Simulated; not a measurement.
Level of theory: DFT PBE, scalar-relativistic, plane waves, PAW. Cutoff 420 eV, Γ-centred meshes of about 0.25 Å⁻¹ or finer for metals and 0.3 Å⁻¹ for insulators (2π included), Gaussian smearing. No spin polarisation.

A search for Si7Ge relaxed 38 candidates briefly (structure types from databases with the species swapped, cells proposed by chemical analogy and random cells on Wyckoff sites, of up to 16 atoms) and refined the best few, then tested the leader with random kicks and phonons.

Formation energies are uncorrected and refer to the elements' standard structures at the same level.

Question: What is the best cell found for Si7Ge?

Answer: Space group P-43m (No. 215), cubic, a = 5.501 Å. Si on a site of symmetry -42m is surrounded by 4 Si at 2.37 Å; Si on a site of symmetry 3m has 3 Si at 2.37 Å and 1 Ge at 2.41 Å; Ge has 4 Si at 2.41 Å. It came from a cell proposed by chemical analogy (P-43m). The next of the refined candidates, in R-3m (No. 166), is level with it within the noise. Its energy over the elements is +0.007 eV/atom, and it has a gap of 0.42 eV on the mesh. Its phonons show no imaginary mode at Γ, the only point computed. With its atoms moved at random it came back.

```
Si Ge
1.0
     5.50090    0.00000    0.00000
     0.00000    5.50090    0.00000
     0.00000    0.00000    5.50090
Si Ge
7 1
Cartesian
  0.0000 2.7505 2.7505
  4.1095 4.1095 1.3914
  2.7505 0.0000 2.7505
  2.7505 2.7505 0.0000
  4.1095 1.3914 4.1095
  1.3914 4.1095 4.1095
  1.3914 1.3914 1.3914
  0.0000 0.0000 0.0000
```

It is the lowest that this search found, not a proven ground state; larger cells weren't tried, and a mixture of other phases may lie lower. Kohn–Sham gaps at this level usually fall short of measured ones. The runs of the search kept here took about 260 CPU minutes on Intel(R) Xeon(R) Processor @ 2.50GHz (Skylake/Cascade Lake), a shared host. Some candidate types were left out of the draw beforehand, so a known form may be missing.

The cell is the diamond lattice of silicon with one site in eight taken by germanium, so every atom keeps its tetrahedral sp³ bonding. The Si–Ge bonds, at 2.41 Å, are longer than the Si–Si bonds at 2.37 Å because germanium has the larger covalent radius, and the neighbouring silicon atoms move outward to make room for it. The two elements are isovalent and close in electronegativity, so ordering brings little ionic gain to offset this strain. That probably explains the slightly positive energy of +0.007 eV/atom.

The result therefore gives no sign of a strongly bound ordered compound, and the tie with the R-3m candidate singles out no preferred arrangement. This fits the known behaviour of Si–Ge, which forms a continuous solid solution in which configurational entropy can outweigh a small mixing energy. The cell is best read as one ordered snapshot of a dilute alloy. Its gap doesn't establish a direct-gap material, since folding of the silicon-like conduction valleys towards Γ can make an ordered cell look more direct than its optical strength warrants.
